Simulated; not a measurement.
**Be started in the widest void in wurtzite GaN, 97 atoms, charge +2**

All numbers come from an electronic-structure code (PAW, plane waves, no spin–orbit coupling) at the single k point (¼, ¼, ¼) without its symmetry partners. The atoms were relaxed with PBEsol in a fixed cell; other functionals are single points on those atoms unless said otherwise. The valence top and gap of the host come from its small cell on a dense mesh, with the band extrema sought between the mesh points, lined up by the mean potential, PBEsol gap 1.87 eV, HSE06 gap 3.19 eV. The charge correction uses an assumed dielectric constant of 9.5.

Relaxed structure:

```yaml
crystal:
  lattice:
    - [9.54824, 0.00000, 0.00000]
    - [0.00000, 11.02535, 0.00000]
    - [0.00000, 0.00000, 10.37124]
  atoms:
    - { symbol: Ga, position: [0.16659, 0.08382, 0.24814] }
    - { symbol: Ga, position: [0.16659, 0.08678, 0.74902] }
    - { symbol: Ga, position: [0.00096, 0.33267, 0.24770] }
    - { symbol: Ga, position: [0.99888, 0.33388, 0.74851] }
    - { symbol: Ga, position: [0.49916, 0.08277, 0.24891] }
    - { symbol: Ga, position: [0.49886, 0.07934, 0.74955] }
    - { symbol: Ga, position: [0.33227, 0.33264, 0.24769] }
    - { symbol: Ga, position: [0.33425, 0.33379, 0.74848] }
    - { symbol: Ga, position: [0.16660, 0.58293, 0.24977] }
    - { symbol: Ga, position: [0.16663, 0.58410, 0.75051] }
    - { symbol: Ga, position: [0.00047, 0.83439, 0.24928] }
    - { symbol: Ga, position: [0.00277, 0.83645, 0.74997] }
    - { symbol: Ga, position: [0.83404, 0.08277, 0.24891] }
    - { symbol: Ga, position: [0.83432, 0.07938, 0.74957] }
    - { symbol: Ga, position: [0.66659, 0.33222, 0.24740] }
    - { symbol: Ga, position: [0.66653, 0.31555, 0.76087] }
    - { symbol: Ga, position: [0.49913, 0.58391, 0.24766] }
    - { symbol: Ga, position: [0.48378, 0.59222, 0.76121] }
    - { symbol: Ga, position: [0.33274, 0.83439, 0.24929] }
    - { symbol: Ga, position: [0.33050, 0.83642, 0.74998] }
    - { symbol: Ga, position: [0.83411, 0.58392, 0.24763] }
    - { symbol: Ga, position: [0.84944, 0.59231, 0.76131] }
    - { symbol: Ga, position: [0.66661, 0.83472, 0.24817] }
    - { symbol: Ga, position: [0.66663, 0.83149, 0.74888] }
    - { symbol: Ga, position: [0.00003, 0.16571, 0.49820] }
    - { symbol: Ga, position: [0.99957, 0.16668, 0.99848] }
    - { symbol: Ga, position: [0.33330, 0.16572, 0.49818] }
    - { symbol: Ga, position: [0.33378, 0.16668, 0.99846] }
    - { symbol: Ga, position: [0.16666, 0.41746, 0.49849] }
    - { symbol: Ga, position: [0.16667, 0.41702, 0.99830] }
    - { symbol: Ga, position: [0.00083, 0.66771, 0.49743] }
    - { symbol: Ga, position: [0.00294, 0.66886, 0.00315] }
    - { symbol: Ga, position: [0.66665, 0.16510, 0.49728] }
    - { symbol: Ga, position: [0.66667, 0.16273, 0.00262] }
    - { symbol: Ga, position: [0.49749, 0.41529, 0.48978] }
    - { symbol: Ga, position: [0.49917, 0.41624, 0.00179] }
    - { symbol: Ga, position: [0.33251, 0.66769, 0.49742] }
    - { symbol: Ga, position: [0.33041, 0.66886, 0.00319] }
    - { symbol: Ga, position: [0.16668, 0.91768, 0.49819] }
    - { symbol: Ga, position: [0.16668, 0.91849, 0.99947] }
    - { symbol: Ga, position: [0.83583, 0.41533, 0.48971] }
    - { symbol: Ga, position: [0.83415, 0.41621, 0.00182] }
    - { symbol: Ga, position: [0.66667, 0.66935, 0.48984] }
    - { symbol: Ga, position: [0.66664, 0.66760, 0.00232] }
    - { symbol: Ga, position: [0.49894, 0.91675, 0.49840] }
    - { symbol: Ga, position: [0.49955, 0.91590, 0.99905] }
    - { symbol: Ga, position: [0.83441, 0.91675, 0.49838] }
    - { symbol: Ga, position: [0.83380, 0.91592, 0.99909] }
    - { symbol: N, position: [0.99977, 0.16689, 0.18649] }
    - { symbol: N, position: [0.99726, 0.16860, 0.68671] }
    - { symbol: N, position: [0.33352, 0.16688, 0.18647] }
    - { symbol: N, position: [0.33602, 0.16854, 0.68670] }
    - { symbol: N, position: [0.16668, 0.41665, 0.18639] }
    - { symbol: N, position: [0.16662, 0.41760, 0.68714] }
    - { symbol: N, position: [0.00094, 0.66730, 0.18937] }
    - { symbol: N, position: [0.00428, 0.66981, 0.68628] }
    - { symbol: N, position: [0.66664, 0.16548, 0.18901] }
    - { symbol: N, position: [0.66662, 0.16037, 0.68610] }
    - { symbol: N, position: [0.49976, 0.41660, 0.18876] }
    - { symbol: N, position: [0.51476, 0.42406, 0.68583] }
    - { symbol: N, position: [0.33240, 0.66729, 0.18944] }
    - { symbol: N, position: [0.32897, 0.66981, 0.68623] }
    - { symbol: N, position: [0.16666, 0.91741, 0.18722] }
    - { symbol: N, position: [0.16667, 0.92073, 0.68663] }
    - { symbol: N, position: [0.83356, 0.41658, 0.18878] }
    - { symbol: N, position: [0.81851, 0.42408, 0.68583] }
    - { symbol: N, position: [0.66665, 0.66706, 0.18909] }
    - { symbol: N, position: [0.66665, 0.65118, 0.68563] }
    - { symbol: N, position: [0.49989, 0.91644, 0.18692] }
    - { symbol: N, position: [0.50047, 0.91277, 0.68677] }
    - { symbol: N, position: [0.83344, 0.91645, 0.18694] }
    - { symbol: N, position: [0.83288, 0.91279, 0.68677] }
    - { symbol: N, position: [0.16657, 0.08397, 0.43672] }
    - { symbol: N, position: [0.16658, 0.08494, 0.93651] }
    - { symbol: N, position: [0.00133, 0.33274, 0.43730] }
    - { symbol: N, position: [0.99852, 0.33443, 0.93523] }
    - { symbol: N, position: [0.49959, 0.08303, 0.43727] }
    - { symbol: N, position: [0.49998, 0.08247, 0.93702] }
    - { symbol: N, position: [0.33181, 0.33275, 0.43728] }
    - { symbol: N, position: [0.33466, 0.33444, 0.93522] }
    - { symbol: N, position: [0.16658, 0.58316, 0.43782] }
    - { symbol: N, position: [0.16659, 0.58373, 0.93778] }
    - { symbol: N, position: [0.00027, 0.83371, 0.43739] }
    - { symbol: N, position: [0.00072, 0.83369, 0.93745] }
    - { symbol: N, position: [0.83354, 0.08303, 0.43728] }
    - { symbol: N, position: [0.83317, 0.08247, 0.93703] }
    - { symbol: N, position: [0.66656, 0.33252, 0.43667] }
    - { symbol: N, position: [0.66658, 0.33131, 0.94280] }
    - { symbol: N, position: [0.49934, 0.58357, 0.43674] }
    - { symbol: N, position: [0.49826, 0.58429, 0.94310] }
    - { symbol: N, position: [0.33289, 0.83370, 0.43739] }
    - { symbol: N, position: [0.33244, 0.83368, 0.93746] }
    - { symbol: N, position: [0.83383, 0.58361, 0.43670] }
    - { symbol: N, position: [0.83486, 0.58425, 0.94314] }
    - { symbol: N, position: [0.66657, 0.83476, 0.43744] }
    - { symbol: N, position: [0.66660, 0.83151, 0.93573] }
    - { symbol: Be, position: [0.66681, 0.49960, 0.66202] }
```

Chemical potentials μ are those of reference phases of the elements at zero temperature by the same functional (the usual solids, diamond for C, grey Sn, and the molecules H2, N2, O2, F2, Cl2, Br2 and S8).

```tsv
functional	E(defect) − E(host) − Σ nμ + q·E_VBM (eV)	monopole (eV)	alignment (eV)	formation energy at E_F = VBM (eV)	moment (μB)	wall time, shared host
PBEsol	-1.45	0.83	0.02	-0.60	0 (no spin)	13 s on NVIDIA GB300 (relaxation)
HSE06	-2.79	0.83	0.04	-1.92	0 (no spin)	53 s on NVIDIA GB300
```

HSE06 one-electron levels near the gap (the ten most localised at most), from the host's valence top, not corrected for the charge's images:

```
level (eV)  spin  filling  atoms sharing it  element of the atom with most weight
     -0.20  both     2.00              55.8                                spread
     -0.09  both     2.00              51.8                                spread
```

All elements are taken at their own reference at once; growth conditions shift these energies, within the limits that competing phases set.

One k point and a cell of this size can leave errors of several tenths of an eV in such numbers.
